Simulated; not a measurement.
A relaxed cell of Zn₂GeN₃ is given with its symmetry left out. The cell was found from a structure generator's guess, not taken from experiment.

All numbers below come from DFT PBE, scalar-relativistic, plane waves, PAW. Cutoff 420 eV, Γ-centred mesh, Gaussian smearing, no spin polarisation.

```
Zn Ge N
1.0
     2.87314    0.00000    0.00000
     0.00000    4.49544    2.62888
     0.00000   -4.49544    2.62888
Zn Ge N
2 1 3
Direct
  0.00000 0.41253 0.71478
  0.00000 0.71478 0.41253
  0.50000 0.05367 0.05367
  0.50000 0.41914 0.41914
  0.00000 0.09048 0.80969
  0.00000 0.80969 0.09048
```

Formation energies are uncorrected and refer to the elements' standard structures at the same level (N₂ as a molecule).

Question: Find its symmetry and describe it.

Answer: Amm2 (No. 38). Conventional cell: a = 2.873 Å, b = 8.991 Å, c = 5.258 Å. Zn is surrounded by 4 N at 1.97–2.12 Å; Ge is surrounded by 5 N at 1.92–1.99 Å; N on a site of symmetry mm2 is surrounded by 1 Ge at 1.92 Å and 4 Zn at 2.12 Å; around N on a site of symmetry m lie 2 Zn at 1.97–2.03 Å and 2 Ge at 1.99 Å.

Question: How far does it lie from the elements in energy?

Answer: +0.27 eV/atom. The separate elements lie lower, so it is unstable against them.

Question: Is it a metal?

Answer: Yes, bands cross the Fermi level on the 14×8×8 mesh.

The last run used a 14×8×8 mesh (in the run's order of axes) for its 6-atom cell and Gaussian smearing of 0.10 eV. An odd number of electrons in the primitive cell allows no gap without spin; a larger cell or a magnetic state could open one. This cell was reached by moving the atoms of another relaxed cell at random and relaxing again, last within the group found; it had no such test of its own.

Wall time of the runs with 6 atoms in the input, where recorded: PBE single point, 2.9 s; PBE cell relaxation (2 runs), 13 to 84 s each. They ran on one thread of Intel Xeon 6975P-C (Granite Rapids). Launch command: `dft run input.yaml --threads 1 --pin off --max-ram 2560MiB --backend cpu --events-out ev --progress --plain --runs-dir out`. The times give a sense of scale, and aren't a controlled comparison. The hosts were shared, so the times are rough. The program was a development build.
